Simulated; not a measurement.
A 4-atom cell of SnGeO2 built on the litharge structure (relaxed group P4mm) at its r2SCAN+rVV10 geometry, run in a plane-wave code at 2 levels of theory. Values at 0 K without nuclear motion; spin polarisation is off, and the phase may be a hypothetical one.

The r2SCAN input:
```yaml
crystal:
  lattice:
    - [3.6720241797, 0.0, 0.0]
    - [0.0, 3.6720241797, 0.0]
    - [0.0, 0.0, 4.5571462987]
  atoms:
    - { symbol: Sn, position: [0.0, 0.0, 0.2518773811] }
    - { symbol: Ge, position: [0.5, 0.5, 0.7737722627] }
    - { symbol: O, position: [0.5, 0.0, -0.0128248219] }
    - { symbol: O, position: [0.0, 0.5, -0.0128248219] }
kpoints:
  mp_grid: { grid: [8, 8, 6] }
  band_path:
    path:
      - [0.0, 0.0, 0.0]
      - [0.0, 0.5, 0.0]
      - [0.5, 0.5, 0.0]
      - [0.0, 0.0, 0.5]
      - [0.0, 0.5, 0.5]
      - [0.5, 0.5, 0.5]
      - [-0.135417, 0.135417, 0.0]
    npoints: 1
hamiltonian:
  xc: r2scan
scf:
  occupations: { method: fixed }
  n_extra_bands: 5
output:
  forces: true
  stress: true
  eigenvalues: true
```

Main results, then, where recorded, the levels near the gap in eV from the Fermi energy (columns number the bands from 0), one row a point of the path (Γ, X, M, Z, R, A, M–Γ (0.73)):
```
Crystal: 4 atoms, lattice volume = 61.447 Å³
Symmetry: 8 space group operations
Space group: P4mm (ITA 99)
```
```
Basis set: ecut = 500 eV, 1569 PW (Γ)
k-points: 60 of 384 (time reversal used)
SCF 1 converged in 8 iterations: F = -11478.305351 eV  dr2 = 3.85e-9
Free energy (F): -11478.305351 eV
Fermi energy:    9.617675 eV
--- Forces (eV/Å), atoms counted from 1 ---
  atom   1  Sn      0.00000      0.00000    -0.01788
  atom   2  Ge      0.00000      0.00000      0.01717
  atom   3  O       0.00000      0.00000      0.00036
  atom   4  O       0.00000      0.00000      0.00036
--- Stress (GPa, compression-positive) ---
        1.156411       0.000000       0.000000
        0.000000       1.156411       0.000000
        0.000000       0.000000       1.196989
  P = ⅓ Tr σ = 1.1699 GPa (11.699 kbar)
```
```tsv
band_17	band_18	band_19	band_20	band_21	band_22
-3.226	-3.226	-0.166	3.101	5.381	5.545
-4.897	-2.698	-2.549	3.402	4.826	6.361
-2.314	-2.181	-1.419	0.740	0.740	5.124
-3.239	-2.838	-1.952	1.959	3.537	3.537
-4.823	-1.618	-1.433	3.167	4.234	5.948
-2.578	-2.556	-2.316	3.303	3.303	5.317
-4.025	-3.028	-0.005	3.496	4.191	5.007
```

With r2SCAN the valence top lies at M–Γ (0.75 of the way from M) and the conduction bottom at M, 0.74 eV higher; the smallest vertical gap, at M, is 2.16 eV.

Question: Another run on the same cell gave
```
Basis set: ecut = 420 eV, 1223 PW (Γ)
k-points: 30 of 144 (time reversal used)
SCF 1 stopped early in 4 iterations: F = -11453.624334 eV  dr2 = 1.45e-5
SCF 2 stopped early in 7 iterations: F = -11457.331914 eV  dr2 = 5.00e-6
hybrid outer 1: dexx = +2.504e-2 eV, tail = 1.15e-4 eV
SCF 3 converged in 5 iterations: F = -11457.331564 eV  dr2 = 6.80e-10
hybrid outer 2: dexx = +2.527e-6 eV, tail = 5.46e-8 eV, Δε = 5.02e-3 eV, ΔF = 3.51e-2 eV/Å
SCF 4 converged in 3 iterations: F = -11457.331564 eV  dr2 = 6.29e-11
hybrid outer 3: dexx = +1.862e-9 eV, tail = 2.64e-10 eV, Δε = 5.41e-5 eV, ΔF = 1.46e-4 eV/Å
Free energy (F): -11457.331564 eV
Fermi energy:    9.007506 eV
--- Forces (eV/Å), atoms counted from 1 ---
  atom   1  Sn      0.00000      0.00000    -0.17875
  atom   2  Ge      0.00000      0.00000      0.14824
  atom   3  O       0.00000      0.00000      0.01526
  atom   4  O       0.00000      0.00000      0.01526
--- Stress (GPa, compression-positive) ---
        0.485225       0.000000       0.000000
        0.000000       0.485225       0.000000
        0.000000       0.000000       0.946819
  P = ⅓ Tr σ = 0.6391 GPa (6.391 kbar)
```
```tsv
band_17	band_18	band_19	band_20	band_21	band_22
-3.714	-3.714	-0.118	4.291	6.612	6.906
-5.541	-2.938	-2.798	4.575	6.100	7.802
-2.783	-2.283	-1.422	1.750	1.750	6.228
-3.725	-2.920	-2.235	3.098	4.794	4.794
-5.466	-1.803	-1.584	4.356	5.464	7.358
-2.980	-2.786	-2.700	4.458	4.458	6.618
-4.537	-3.504	0.029	4.750	5.378	6.287
```
Which level of theory and mesh gave it?

Answer: It is PBE0, judged by the exchange loop and the size of the gap (a near hybrid could fit too), on 6×6×4; the blocks that differ from the first input, but for the band path:
```yaml
kpoints:
  mp_grid: { grid: [6, 6, 4] }
hamiltonian:
  xc: pbe0
```
With PBE0 the valence top lies at M–Γ (0.73 of the way from M) and the conduction bottom at M, 1.72 eV higher; the smallest vertical gap, at M, is 3.17 eV. The mean pressure at these positions is +0.6 GPa, compression counted positive. (The program warns that its thresholds are loose for a hybrid's stress.)

The hybrids run on coarser meshes, which limits their stresses and small splittings of levels.

Totals of different functionals can't be compared.

No spin-orbit coupling is included; it can move band edges with weight on the heavy atoms by tenths of an eV.

The meshes of the hybrids are coarse, so their gaps aren't converged to the digits shown.

Cost: 5 timed runs behind this (inputs of 4 atoms) took 5 to 63 s of wall time each (median 14 s), on 2 threads of AMD EPYC 7R13 (Zen 3), plus one NVIDIA H100 GPU for one of the runs. Among them: PBE band structure, 5 s on 2 threads; r2SCAN single point, 8 s on 2 threads; r2SCAN+rVV10 relaxation, 39 s on 2 threads; PBE0 single point, 63 s on one NVIDIA H100 GPU, with 2 threads. Each time covers all that its run computed. The hosts were shared with other jobs. The program was a development build.
